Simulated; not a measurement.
antiNiAs-structured HfC

Level of theory: DFT, PBE, scalar-relativistic, no spin polarisation; plane waves to 420 eV with PAW datasets, 12×12×8 k-mesh, Gaussian smearing of 0.05 eV; PAW files: the program's generated set soft_2.

```
Hf C
1.0
     3.32993    0.00000    0.00000
    -1.66497    2.88381    0.00000
     0.00000    0.00000    5.22749
Hf C
2 2
Direct
  0.33333 0.66667 0.25000
  0.66667 0.33333 0.75000
  0.00000 0.00000 0.00000
  0.00000 0.00000 0.50000
```

The start was a prototype's sites filled with these elements, not a measured cell.

The geometry was relaxed with PBE and stays fixed; the gap of the first row includes a band path, the others are on their meshes. A negative pressure means that the level wants a smaller cell.

```csv
level,k-mesh,gap (eV),P (GPa),f electrons (Löwdin),rough cost (core-min)
PBE,12×12×8,metal,0.0,13.99,–
LDA,12×12×8,metal,-12.0,13.99,0.16
r²SCAN,"12×12×8, 500 eV",metal,-2.0,13.99,0.4
```

Q: And under PBEsol (12×12×8): gap, pressure?

A: Gap zero (metallic), pressure -6.7 GPa; cost of the order of 10 core-seconds.

Q: And under PBE with spin–orbit coupling (12×12×8): gap, pressure?

A: Gap zero (metallic), pressure -0.5 GPa; cost roughly 90 core-seconds.

**Reading the ladder.**

To first order a pressure P at this geometry moves the equilibrium volume by ΔV/V ≈ P/B0, with B0 = 231 GPa from PBE's equation of state: r²SCAN −2.05/231.2 = −0.9 %, about 12.4 Å³/atom; PBEsol −6.70/231.2 = −2.9 %, about 12.2 Å³/atom; LDA −11.97/231.2 = −5.2 %, about 11.9 Å³/atom (from 12.55). These are estimates, not relaxations.

The pressures rise from LDA over PBEsol to PBE. The gradient terms favour an uneven density and so weaken the binding; PBEsol's are smaller than PBE's, and LDA has none.

Pressures are a third of the stress tensor's trace; costs are rough, on shared cores (Arm Neoverse V2).
